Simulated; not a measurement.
# A series in volume per atom on LaAs

Results calculated with an electronic-structure code, not measured. Periodic Kohn-Sham DFT of a crystal at fixed atoms; pressure and stress are positive in compression; the energy is the free energy less that of spherical unpolarised free atoms; site moments are those in the method's own spheres, positive along +z.

Cell of the first row (space group F-43m, No. 216):
```
CELL_PARAMETERS angstrom
0.00000 3.34540 3.34540
3.34540 0.00000 3.34540
3.34540 3.34540 0.00000
ATOMIC_POSITIONS crystal
La 0.00000 0.00000 0.00000
As 0.25000 0.25000 0.25000
```

Settings of every row: method frozen-core PAW; functional PBE; relativity scalar; k mesh 10x10x10; filling fermi-dirac; smearing width 0.03 eV; wave cutoff 420 eV; paw set soft_2.

Atom start moment: 0 on all atoms.

Limits: no spin-orbit coupling on heavy atoms; the cell comes from a prototype or a list of computed structures and needn't be the stable phase.

| row | volume per atom (Å³) | pressure (GPa) |
| --- | --- | --- |
| 1 | 37.439 | 2.413 |
| 2 | 38.425 | 1.156 |
| 3 | 39.41 | 0.042 |
| 4 | 40.395 | -0.944 |
| 5 | 41.38 | ? |

Question: what pressure should row 5 give?

Worked fit of pressure. Take u = (V_r/V)^(2/3) − 1 with V_r = 38.917 Å³ an atom, which is twice the finite (Eulerian) strain; such expansions in the strain, on which the Birch-Murnaghan equation of state is built, carry the rest volume and the bulk modulus. The shown rows have u = 0.02615, 0.00852, -0.00836, -0.02454. Least squares give pressure = 0.5828 + 65.978 × u + 153.33 × u² GPa; a straight line predicts inner rows, each left out in turn, worse (root mean square 0.063 against 0.00014 GPa). All shown rows lie on it to the printed digit. The pressure vanishes at u = -0.0090, or V = 39.45 Å³ an atom, and there the bulk modulus at fixed shape and fractions is B = −V dP/dV = (2/3)(1 + u) dP/du = 41.8 GPa. The withheld row has u = -0.04009, so the fit gives 0.5828 + 65.978 × (-0.04009) + 153.33 × (-0.04009)² = -1.816 GPa.

The calculation gave -1.817 GPa. The fit lies 0.001 GPa (0.024 % of the column's range) above it, one unit of the last digit. This row lies beyond the range of the fit.

Cost: 5 timed runs behind this (inputs of 2 atoms) needed 8.5 to 28 s of wall time each (median 9.2 s), on one thread of Arm Neoverse V2. Launch command: `dft run input.yaml --threads 1 --pin off --max-ram 2048MiB --backend cpu --events-out ev --progress --plain --runs-dir out`. The hosts were shared, and the program was a development build.
